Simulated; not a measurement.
**Zr, diamond: geometry optimisation**

Method: DFT, RPBE, plane waves (420 eV) with PAW, scalar-relativistic. The PAW files were generated under PBE, with cores re-solved for the functional.

k-point mesh 9×9×9, Fermi-Dirac smearing 0.1 eV, no spin polarisation. Cell and atoms relax.

Starting structure:

```yaml
crystal:
  lattice:
    - [0.0, 3.1558057739, 3.1558057739]
    - [3.1558057739, 0.0, 3.1558057739]
    - [3.1558057739, 3.1558057739, 0.0]
  atoms:
    - { symbol: Zr, position: [0.125, 0.125, 0.125] }
    - { symbol: Zr, position: [0.875, 0.875, 0.875] }
hamiltonian:
  xc: rpbe
  pseudopotentials:
    kind: paw
    paw:
      Zr: "pseudopotentials/Zr.paw"
basis:
  ecutwfc: 420
  fft_grid_basis: typed
kpoints:
  mp_grid: { grid: [9, 9, 9], shift: [0, 0, 0] }
magnetization:
  spin_polarized: false
scf:
  occupations: { method: fermi_dirac, width: 0.1 }
relax:
  max_steps: 60
  f_tol: 0.01
  cell: {}
```

**Question.** The pressure at the start is 0.9 GPa. By how much does the volume change?

**Answer.** From 31.43 to 32.34 Å³ per atom, 2.9 %. The final cell has a = 6.372 Å.

**Question.** How much energy does the relaxation gain?

**Answer.** 2.6 meV per atom.

Path of the relaxation (the plane waves are chosen anew near the end, which can shift the energy a little):

| step | E − E(final) (meV/atom) | V (Å³/atom) | P (GPa) | max force (eV/Å) |
| --- | --- | --- | --- | --- |
| 0 | 2.57 | 31.429 | 0.93 | 0.000 |
| 1 | 0.13 | 32.447 | -0.10 | 0.000 |
| 2 | 0.09 | 32.344 | -0.01 | 0.000 |
| 3 | 0.00 | 32.344 | 0.00 | 0.000 |

Run time: the RPBE relaxation behind this (2 atoms in its input) needed 5.3 s of wall time on 2 threads of Intel Xeon Platinum 8259CL (Skylake/Cascade Lake). The host was shared, so the time is rough. The program was a development build.
